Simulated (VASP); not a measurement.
Wanted: the native input for a VASP 6.6.1 run.

| Item | Value |
| --- | --- |
| Task | single point |
| Functional | PBE |
| Potentials or basis | VASP PAW PBE potentials, release 64 (Al, O) |
| Cutoff | 520 eV |
| k mesh | 1 × 1 × 1 |
| Occupations | fermi-dirac, width 0.1 eV |
| Spin | no spin polarisation |
| Dipole correction | no |
| Further INCAR settings | LREAL = Auto; ALGO = Fast; EDIFF = 1e-06; NBANDS = 64 |

The structure of Al27O lies in POSCAR:

```
Al27O
1.0
    8.5913470000      0.0000000000      0.0000000000
    0.0000000000      8.5913470000      0.0000000000
    0.0000000000      0.0000000000     17.0500000000
Al O
27 1
Direct
    0.0000000000      0.0000000000      0.0586510264
    0.3333353897      0.0000000000      0.0586510264
    0.6666707793      0.0000000000      0.0586510264
    0.0000000000      0.3333353897      0.0586510264
    0.3333353897      0.3333353897      0.0586510264
    0.6666707793      0.3333353897      0.0586510264
    0.0000000000      0.6666707793      0.0586510264
    0.3333353897      0.6666707793      0.0586510264
    0.6666707793      0.6666707793      0.0586510264
    0.1373940547      0.1336460976      0.1918416422
    0.4861635783      0.1967910271      0.1701524927
    0.8673261597      0.1489056373      0.1827390029
    0.1933806189      0.5115961444      0.1615073314
    0.5318374406      0.5185217173      0.1694017595
    0.8431855913      0.4743377261      0.1697653959
    0.1197018349      0.8436046175      0.1810087977
    0.4868270366      0.8352008131      0.1510029326
    0.8332337176      0.8434765817      0.1604574780
   -0.0959104550      0.0155156112      0.3235601173
    0.1760957857     -0.1182818014      0.3838885630
    0.4710204349      0.0750173401      0.3725865103
    0.1694728428      0.1857217500      0.4077302053
    0.2899196133      0.3266658884      0.2898357771
    0.6816044096      0.3404006380      0.3397008798
   -0.0085202006      0.6724091112      0.3046041056
    0.4647117617      0.5801651359      0.3491730205
    0.6596288102      0.8284498345      0.3110850440
    0.4665508214      0.1968957836      0.2946568915
```

The cell was built by a generator and needn't be a form met in nature.

These files were run (other wordings do the same):

INCAR

```
  PREC = Accurate
  ENCUT = 520
  EDIFF = 1E-6
  ISMEAR = -1
  SIGMA = 0.1
  LREAL = Auto
  LASPH = T
  NELM = 60
  ALGO = Fast
  ISIF = 2
  LWAVE = F
  LCHARG = F
  GGA = PE
  NBANDS = 64
```

KPOINTS

```
regular mesh
0
Gamma
  1 1 1
```

Potentials or basis: VASP PAW PBE potentials, release 64 (Al, O).

The run is started by

```console
$ cat potpaw_PBE.64/Al/POTCAR potpaw_PBE.64/O/POTCAR > POTCAR
$ mpirun -np 1 vasp_gam > vasp.out
```

Results of the run:

```yaml
Largest_force: 3.426 eV/Å
Band_gap_on_the_k_mesh: none (metal or under the smearing width)
```

Caveat: an odd number of electrons without spin polarisation forces a metal; a magnetic or distorted state may lie lower.

Run time: 3.4 min on 1 thread of AMD EPYC 7R13 Processor (Zen 3) (shared host), peak memory 0.93 GiB.
